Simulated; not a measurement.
An input:

```yaml
crystal:
  lattice:
    - [14.0, 0.0, 0.0]
    - [0.0, 14.4, 0.0]
    - [0.0, 0.0, 14.8]
  atoms:
    - { symbol: Au, position: [0.5, 0.5, 0.5], spin: 1.0 }
  symmetry: { detect: false, time_reversal: true }
hamiltonian:
  xc: pbe
  pseudopotentials:
    kind: paw
    paw:
      Au: "pseudopotentials/Au.paw"
basis:
  ecutwfc: 420
  fft_grid_basis: typed
kpoints:
  mp_grid: { grid: [1, 1, 1], shift: [0, 0, 0] }
magnetization:
  spin_polarized: true
scf:
  occupations: { method: fermi_dirac, width: 0.01 }
output:
  write_density: true
  write_potential: true
  elf: true
  volumetric_format: npy
```

Output

```
Engine: dft, aarch64-unknown-linux-gnu
Pseudopotentials: kind: paw
Pseudopotential: Au, paw, valence charge 19, recommended cutoff 420 eV (normal) 
Functional definition: PBE
  parameter kappa = 0.804
  parameter beta = 0.06672455060314922
  exchange = pbe_x(kappa = kappa, mu = beta*pi^2/3)
  correlation = pbe_c(beta = beta)
Crystal: 1 atoms, lattice volume = 2983.680 Å³
Basis set: ecut = 420 eV, 58327 PW (Γ)
Bands: 14, of which v1, the nominal top of the filled ones, is band 10 counted from 1 (9 counted from 0)
Symmetry: 1 space group operations
k-points: 1
Non-local potential: Au, projectors of the file, l = 0: 3, l = 1: 2, l = 2: 2, l = 3: 1
PAW form: soft (Blöchl's): semilocal exchange-correlation on the pseudo side does not see the compensation charge
PAW one-centre angular grid: Au, 590 points (default); XC on 64 Gauss nodes
Initial density: superposition of atomic densities (neutral atoms: chi_scale 0, normalization atom)
Starting moments: Σ|m| = 1 μB on 1 of 1 site
Initial wavefunctions: pseudopotential atomic-orbital guess
Functional: x = pbe(κ = 0.804, μ = 0.2195149727645171), c = pbe(β = 0.06672455060314922)
iter 1 solved again at ethr=2.44e-7 eV; its pass at ethr=3.10e-3 eV (dr2=4.64e-5 eV) is discarded
SCF iter   1: F=—  HF=-13146.080330 eV  |F-HF|=—  |Δ(HF+E_count)|=         —  Δρ=3.91e-3 (↑3.91e-3 ↓3.91e-3)  dr2=4.97e-5  dr2_m=4.19e-1  M=1.000 μB ∫|m|=1.000 μB  β_m=0.30  ethr=2.44e-7  ⟨swp⟩=5.0  Hψ=267  notcnv=0
spin=Collinear: Resta preconditioning applied to the charge; magnetization (m = ρ↑ − ρ↓) channel mixes plain (no charge-response kernel on spin).
SCF iter   2: F=—  HF=-13146.170177 eV  |F-HF|=—  |Δ(HF+E_count)|=   8.98e-2  Δρ=2.91e-3 (↑2.90e-3 ↓2.91e-3)  dr2=2.31e-5  dr2_m=2.31e-1  M=1.000 μB ∫|m|=1.001 μB  β_m=0.30  ethr=2.44e-7  ⟨swp⟩=4.0  Hψ=78  notcnv=0
spin-set hold released at iteration 2 (site moments show no strong build): the magnetisation degrees of freedom join the quasi-Newton model from the next iteration; the mixer history was kept
SCF iter   3: F=—  HF=-13146.219889 eV  |F-HF|=—  |Δ(HF+E_count)|=   4.97e-2  Δρ=2.16e-3 (↑2.16e-3 ↓2.15e-3)  dr2=6.54e-6  dr2_m=1.27e-1  M=1.000 μB ∫|m|=1.011 μB  β_m=0.06  ethr=1.22e-7  ⟨swp⟩=3.0  Hψ=76  notcnv=0
SCF iter   4: F=—  HF=-13146.241589 eV  |F-HF|=—  |Δ(HF+E_count)|=   2.17e-2  Δρ=1.74e-3 (↑1.74e-3 ↓1.73e-3)  dr2=1.41e-5  dr2_m=8.22e-2  M=1.000 μB ∫|m|=1.019 μB  β_m=0.32  ethr=3.44e-8  ⟨swp⟩=3.0  Hψ=79  notcnv=0
SCF iter   5: F=—  HF=-13146.279851 eV  |F-HF|=—  |Δ(HF+E_count)|=   3.83e-2  Δρ=3.58e-4 (↑3.57e-4 ↓3.58e-4)  dr2=1.76e-5  dr2_m=3.48e-3  M=1.000 μB ∫|m|=1.057 μB  β_m=0.55  ethr=3.44e-8  ⟨swp⟩=5.5  Hψ=98  notcnv=0
SCF iter   6: F=—  HF=-13146.281666 eV  |F-HF|=—  |Δ(HF+E_count)|=   1.81e-3  Δρ=2.39e-5 (↑1.46e-5 ↓2.39e-5)  dr2=3.86e-6  dr2_m=6.57e-6  M=1.000 μB ∫|m|=1.068 μB  β_m=0.73  ethr=3.44e-8  ⟨swp⟩=3.0  Hψ=67  notcnv=0
SCF iter   7: F=—  HF=-13146.281687 eV  |F-HF|=—  |Δ(HF+E_count)|=   2.14e-5  Δρ=7.62e-6 (↑7.62e-6 ↓6.55e-6)  dr2=6.18e-6  dr2_m=1.43e-7  M=1.000 μB ∫|m|=1.068 μB  β_m=0.59  ethr=2.03e-8  ⟨swp⟩=3.0  Hψ=57  notcnv=0
SCF iter   8: F=—  HF=-13146.281686 eV  |F-HF|=—  |Δ(HF+E_count)|=   1.37e-6  Δρ=8.00e-7 (↑8.00e-7 ↓7.75e-7)  dr2=1.38e-8  dr2_m=1.49e-8  M=1.000 μB ∫|m|=1.068 μB  β_m=0.66  ethr=5.26e-10  ⟨swp⟩=6.0  Hψ=147  notcnv=0
SCF iter   9: F=—  HF=-13146.281686 eV  |F-HF|=—  |Δ(HF+E_count)|=   5.56e-8  Δρ=3.10e-7 (↑3.10e-7 ↓1.65e-7)  dr2=7.84e-10  dr2_m=1.40e-9  M=1.000 μB ∫|m|=1.068 μB  β_m=0.83  ethr=7.26e-11  ⟨swp⟩=6.5  Hψ=91  notcnv=0
SCF iter  10: F=-13146.281686 eV  HF=-13146.281686 eV  |F-HF|=5.28e-11  |Δ(HF+E_count)|=   5.20e-9  Δρ=1.96e-8 (↑1.96e-8 ↓1.39e-8)  dr2=1.28e-11  dr2_m=4.07e-12  M=1.000 μB ∫|m|=1.068 μB  ethr=4.12e-12  ⟨swp⟩=6.0  Hψ=91  notcnv=0
SCF 1 converged in 10 iterations: F = -13146.281686 eV  dr2 = 1.28e-11
iteration 10: the least curvature of the free energy that was read at this close is 0.720 (0.889 in the run's own bands): not negative
WARN: The output density's exchange-correlation potential varies sharply where the density is thin. Do not read a vacuum level from v_tot or v_xc, or from such a field of the output density. On a cell that repeats whose density bears no net charge and no dipole along the vacuum's axis use v_es (v_loc + v_h of the components); under efield.dipole_correction with no amplitude use v_es + v_field, which holds any external_charges[].barrier, or the levels of the report's work_function block, which leave it out; under a non-zero efield.amplitude the vacuum is tilted and has no level; on a cell that repeats and bears such a dipole with no correction it is tilted too, and efield.dipole_correction with no amplitude gives each side of its ramp a level where efield: is served; in a cell that repeats whose density bears a net charge (total_charge, or a fill off its count) it is curved and has none; of a slab under crystal.periodic whose density bears no net charge use v_es, which has a level on each side, short of where the two are joined; of another it falls or rises all the way out and has none; of a slab beside external_charges read slab_vacuum_level instead, which it has where they leave it neutral. The grid or the basis barely resolves most such structure, and the values can differ between equally converged runs; as a rule a tighter scf.convergence.dr2_threshold does not remove it. Where the density itself ripples (under the LDA too) a higher basis.ecutwfc lessens it. The files hold the spikes' plane waves up to the density's cutoff. Files: v_tot_of_output_density and the like, and their columns of v_z.tsv (output.write_potential); v_xc_of_output_density and the like, and their columns of v_comp_z.tsv (output.write_potential_components). Measured: with its Gaussian average of σ = 0.25 Å subtracted twice, the exchange-correlation potential is over 0.1 eV at 4828 of the grid points where the equally averaged density (valence and model cores) is under 1e-3 e/Å³, and 2.24 eV at the most among them, at an averaged density of 6.0e-4 e/Å³. The input density's (outcome.potential() and, of a run that writes arrays, v_tot and v_xc) is over 0.1 eV, so measured, at 4834 points of its own thin density, 2.24 eV at the most. See output.write_potential in the manual, Limitations
SCF converged after 10 iterations
Magnetization: 1.0000 μB (10.0000 up, 9.0000 down)
Absolute magnetization: 1.0580 μB (∫|ρ↑−ρ↓|, with the PAW one-centre terms)
Spin contamination: 0.0012 ħ² per cell (⟨S²⟩ above its minimum at these occupations)
Per-site moments (μB) at R_I (Å): [(0.9999914892572829, 5.775)]
Free energy (F): -13146.281686 eV
Harris-Foulkes:  -13146.281686 eV  (|F-HF|=5.28e-11)
Internal energy: -13146.281686 eV  (E = F + TS)
E sigma→0 (E₀):  -13146.281686 eV
Fermi energy:    -5.571602 eV
--- Per-component energies (eV) ---
  E_band       = -646.197728
  E_kinetic    = 607.938417
  E_local      = -6075.922918  (includes V_loc(G=0)·N_el)
  E_nonlocal   = 77.149595
  E_hartree    = 2690.622116
  E_xc         = -224.719439
  E_vxc        = -270.329904  (∫ρ·V_xc dr)
  E_paw        = -9709.501344  (= ΣΔE_a)
  E_vpaw       = -366.278783  (= ΣTr[D̂ρ^β])
  E_aug_tail   = 0.001440  (compensation charges beyond the density's cutoff)
  E_ewald      = -511.849552
  E_smearing   = -0.000000  (= −TS)
  E_closure    = 0.000000  (closes the sum)
  Σ components = -13146.281686   (vs F -13146.281686, Δ=0.00e0)
--- Band table (eV) ---
  k-point 0 ↑: bands = ["-108.0177", "-59.5431", "-59.5431", "-59.5431", "-6.8490", "-6.8490", "-6.8490", "-6.8490", "-6.8490", "-5.9292", "-0.8459", "-0.8447", "-0.8431", "-0.0335"]
  k-point 0 ↓: bands = ["-108.0066", "-59.5207", "-59.5207", "-59.5207", "-6.5616", "-6.5616", "-6.5616", "-6.5616", "-6.5616", "-5.2140", "-0.2733", "-0.2706", "-0.2674", "0.0992"]
```

Command:

```sh
dft run input.yaml --threads 4 --pin off --max-ram 10240MiB --backend cpu --events-out ev --progress --plain --runs-dir out
```

On 4 threads of Arm Neoverse V2 (shared host) this took about 15 s of wall time and 53 s of CPU time, with 1.6 GiB at the peak.
